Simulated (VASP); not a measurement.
**LiBr in VASP: one cell, several levels of theory**

Rocksalt LiBr, under -2.8 % biaxial strain in x and y, z held is computed at one geometry. Runs: PBE, r2SCAN.

Program: VASP 6.6.1. PAW datasets, plane waves. (Simulation; spin polarisation is off.)

## Step 1: The cell

The cell comes from an earlier relaxation with r2SCAN in another program, then strained, with the atoms relaxed again.

It is tetragonal, I4/mmm (No. 139); conventional cell a = 3.767 Å, c = 5.479 Å, 19.44 Å³ an atom. Around Li lie 6 Br at 2.66–2.74 Å; around Br lie 6 Li at 2.66–2.74 Å.

As a file:

Space group I4/mmm (No. 139). a = 3.767 Å, b = 3.767 Å, c = 5.479 Å, α = 90.00°, β = 90.00°, γ = 90.00°
```csv
atom,site,symmetry,x,y,z
Li,2a,4/mmm,0.0000,0.0000,0.0000
Br,2b,4/mmm,0.5000,0.5000,0.0000
```

## Step 2: Single point with PBE

File INCAR:

```
ENCUT = 520.000000
SIGMA = 0.020000
EDIFF = 1.00e-07
GGA = PE
PREC = Accurate
IBRION = -1
ISIF = 2
ISMEAR = -1
NBANDS = 12
NELM = 120
NSW = 0
LASPH = .TRUE.
LCHARG = .FALSE.
LWAVE = .FALSE.
LREAL = .FALSE.
```

File KPOINTS:

```
KPOINTS created by Atomic Simulation Environment
0
Gamma
8 8 8
0 0 0
```

File KPOINTS_OPT:

```
special points
7
Reciprocal
0.0000000000 0.0000000000 0.0000000000 1
0.5000000000 0.0000000000 0.5000000000 1
0.6250000000 0.2500000000 0.6250000000 1
0.3750000000 0.3750000000 0.7500000000 1
0.5000000000 0.5000000000 0.5000000000 1
0.5000000000 0.2500000000 0.7500000000 1
0.0750000000 0.0750000000 0.1500000000 1
```

File POSCAR:

```
Li Br
 1.0000000000000000
     0.0000000000000000    2.6639530515000001    2.7395650468000001
     2.6639530515000001    0.0000000000000000    2.7395650468000001
     2.6639530515000001    2.6639530515000001    0.0000000000000000
 Li  Br
   1   1
Cartesian
  0.0000000000000000  0.0000000000000000  0.0000000000000000
  2.6639530515000001  2.6639530515000001  2.7395650467999997
```

Potentials: the recommended PBE PAW datasets, 10 valence electrons in the neutral cell.

The run is started by

```console
$ mpirun -np 1 vasp_std
```

## Step 3: r2SCAN at this geometry

File INCAR:

```
ENCUT = 520.000000
SIGMA = 0.010000
EDIFF = 1.00e-07
ALGO = Normal
METAGGA = R2SCAN
PREC = Accurate
IBRION = -1
ISIF = 2
ISMEAR = 0
NBANDS = 12
NELM = 120
NSW = 0
LASPH = .TRUE.
LCHARG = .TRUE.
LELF = .TRUE.
LWAVE = .FALSE.
LREAL = .FALSE.
```

KPOINTS is that of step 2.

KPOINTS_OPT is that of step 2.

POSCAR is that of step 2.

Before running it: what results should come out? Wanted: for each run, gap; pressure.

**Answer**, as computed:

| level | gap (eV) | pressure (GPa) |
| --- | --- | --- |
| PBE | 5.21 | 2.22 |
| r2SCAN | 6.18 | 1.47 |

What this shows: The gap spans 5.21 eV (PBE) to 6.18 eV (r2SCAN). At this one volume the pressure spans 1.5 GPa (r2SCAN) to 2.2 GPa (PBE): PBE wants the largest cell and r2SCAN the smallest.

Wall times with 2 atoms in the input: PBE single point, 37 s; r2SCAN single point, 2.3 min. They ran on one MPI rank of Intel Xeon Platinum 8488C. The times give a sense of scale, and aren't a controlled comparison. The hosts were shared, so the times are rough.
